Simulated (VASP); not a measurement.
# Settings for SiC: band structure

SiC, F-43m (no. 216), 2 atoms in the cell. R2SCAN; PAW potentials Si, C (PBE set). VASP 6.6.1.

Wanted: band energies at the path's corners within 0.02 eV; smallest gap over path and mesh within 0.01 eV.

What the run is for: bands; Route: KPOINTS_OPT.

Caution: the series after EDIFF ran at its loose choice, so their scatter is partly unfinished convergence.

Band energies at the path's corners: the two highest filled and two next bands alone, counted from the valence top.

POSCAR:
```
SiC
1.0
    0.0000000000      2.1790000000      2.1790000000
    2.1790000000      0.0000000000      2.1790000000
    2.1790000000      2.1790000000      0.0000000000
Si C
1 1
Direct
    0.0000000000      0.0000000000      0.0000000000
    0.7500000000      0.7500000000      0.7500000000
```

The series start from Plane-wave cutoff (eV): 460; k-point mesh: 7 × 7 × 7; Electronic threshold (eV): 1e-6; Precision mode (PREC): Accurate; Bands in all (NBANDS): 16; Aspherical gradient terms in the spheres (LASPH): yes. Each series keeps the choices made before it, and each single choice may use up half of a tolerance.

## Plane-wave cutoff (eV)

| Plane-wave cutoff (eV) | Band energies at the path's corners, largest deviation (eV) | Smallest gap over path and mesh (eV) | Time (s) |
|---|---|---|---|
| 320 | 0.045 | 1.716 | 23 |
| 400 | 0.012 | 1.718 | 29 |
| 460 | 0.003 | 1.723 | 31 |
| 520 | 0.003 | 1.723 | 37 |
| 640 (reference) | 0.000 | 1.726 | 84 |

Chosen: 460, the loosest value from which every tighter one stays within half of the tolerance.

## k-point mesh

| k-point mesh | Band energies at the path's corners, largest deviation (eV) | Smallest gap over path and mesh (eV) |
|---|---|---|
| 3 × 3 × 3 | 0.121 | 1.605 |
| 4 × 4 × 4 | 0.041 | 1.685 |
| 5 × 5 × 5 | 0.014 | 1.711 |
| 6 × 6 × 6 | 0.004 | 1.721 |
| 7 × 7 × 7 | 0.002 | 1.723 |
| 9 × 9 × 9 | 0.000 | 1.724 |
| 11 × 11 × 11 (reference) | 0.000 | 1.725 |

Chosen: 6 × 6 × 6.

## Electronic threshold (eV)

| Electronic threshold (eV) | Band energies at the path's corners, largest deviation (eV) | Smallest gap over path and mesh (eV) | Time (s) |
|---|---|---|---|
| 0.001 | 0.019 | 1.695 | 14 |
| 0.0001 | 0.002 | 1.716 | 14 |
| 1e-5 | 0.002 | 1.721 | 17 |
| 1e-6 | 0.002 | 1.721 | 17 |
| 1e-7 (reference) | 0.000 | 1.720 | 26 |

Chosen: 0.0001.

## Precision mode (PREC)

| Precision mode (PREC) | Band energies at the path's corners, largest deviation (eV) | Smallest gap over path and mesh (eV) | Time (s) |
|---|---|---|---|
| SingleN | 0.006 | 1.712 | 6.4 |
| Normal | 0.002 | 1.721 | 9.0 |
| Accurate (reference) | 0.000 | 1.716 | 14 |

Chosen: SingleN.

## Bands in all (NBANDS)

| Bands in all (NBANDS) | Band energies at the path's corners, largest deviation (eV) | Smallest gap over path and mesh (eV) | Time (s) |
|---|---|---|---|
| 6 | 0.077 | 1.715 | 5.1 |
| 7 | 0.004 | 1.715 | 5.6 |
| 8 | 0.003 | 1.716 | 5.6 |
| 10 | 0.003 | 1.716 | 6.7 |
| 16 | 0.002 | 1.712 | 6.4 |
| 26 (reference) | 0.000 | 1.711 | 9.2 |

Chosen: 7.

All of these runs have EDIFF = 0.0001, as chosen above, so part of the differences may be unfinished self-consistency or another electronic state.

## Aspherical gradient terms in the spheres (LASPH)

| Aspherical gradient terms in the spheres (LASPH) | Band energies at the path's corners, largest deviation (eV) | Smallest gap over path and mesh (eV) | Time (s) |
|---|---|---|---|
| no | 0.000 | 1.715 | 2.8 |
| yes (reference) | 0.000 | 1.715 | 5.6 |

Chosen: no.

## All choices together

| Input | Band energies at the path's corners, largest deviation (eV) | Smallest gap over path and mesh (eV) | Time (s) |
|---|---|---|---|
| the program's defaults (naive) | 0.022 | 1.704 | 7.9 |
| chosen settings | 0.007 | 1.720 | 3.3 |
| reference settings throughout | 0.000 | 1.726 | 398 |

The tolerance is met.

The joint check then changed Precision mode (PREC) from SingleN to Normal, and the input below holds these values.

## The input

INCAR:
```
SYSTEM = SiC
  ALGO = Normal
  EDIFF = 1E-4
  EFERMI = MIDGAP
  ENCUT = 460
  GGA_COMPAT = .False.
  ISMEAR = 0
  LASPH = .False.
  LCHARG = .False.
  LMIXTAU = .True.
  LREAL = .False.
  LWAVE = .False.
  METAGGA = R2SCAN
  NBANDS = 7
  NELM = 120
  PREC = Normal
  SIGMA = 0.03
```

KPOINTS:
```
Automatic mesh
0
Gamma
  6 6 6
  0 0 0
```

KPOINTS_OPT:
```
path GXWKGLUWLK,UX
5
line-mode
reciprocal
 0.0000000000  0.0000000000  0.0000000000  G
 0.5000000000  0.0000000000  0.5000000000  X

 0.5000000000  0.0000000000  0.5000000000  X
 0.5000000000  0.2500000000  0.7500000000  W

 0.5000000000  0.2500000000  0.7500000000  W
 0.3750000000  0.3750000000  0.7500000000  K

 0.3750000000  0.3750000000  0.7500000000  K
 0.0000000000  0.0000000000  0.0000000000  G

 0.0000000000  0.0000000000  0.0000000000  G
 0.5000000000  0.5000000000  0.5000000000  L

 0.5000000000  0.5000000000  0.5000000000  L
 0.6250000000  0.2500000000  0.6250000000  U

 0.6250000000  0.2500000000  0.6250000000  U
 0.5000000000  0.2500000000  0.7500000000  W

 0.5000000000  0.2500000000  0.7500000000  W
 0.5000000000  0.5000000000  0.5000000000  L

 0.5000000000  0.5000000000  0.5000000000  L
 0.3750000000  0.3750000000  0.7500000000  K

 0.6250000000  0.2500000000  0.6250000000  U
 0.5000000000  0.0000000000  0.5000000000  X
```

Commands:
```
cat potpaw_PBE.64/Si/POTCAR potpaw_PBE.64/C/POTCAR > POTCAR
mpirun -np 1 vasp_std > vasp.out
```

Limits: r2SCAN gaps are mostly well below measured ones; 5 points a segment give these numbers, but are too few to draw the bands.

The chosen input took VASP 6.6.1 3.3 s on 1 core (Intel Xeon 6975P-C (Granite Rapids)), a shared host.

## An input that fails: cutoff far too low

It runs to its end, but against the unchanged starting input it is off by 1.765 eV in the band energies at the path's corners, 0.986 eV in the smallest gap over path and mesh.

Changes against the starting input:
```
- NELM = 120
- ENCUT = 460
+ NELM = 64
+ ENCUT = 140
```
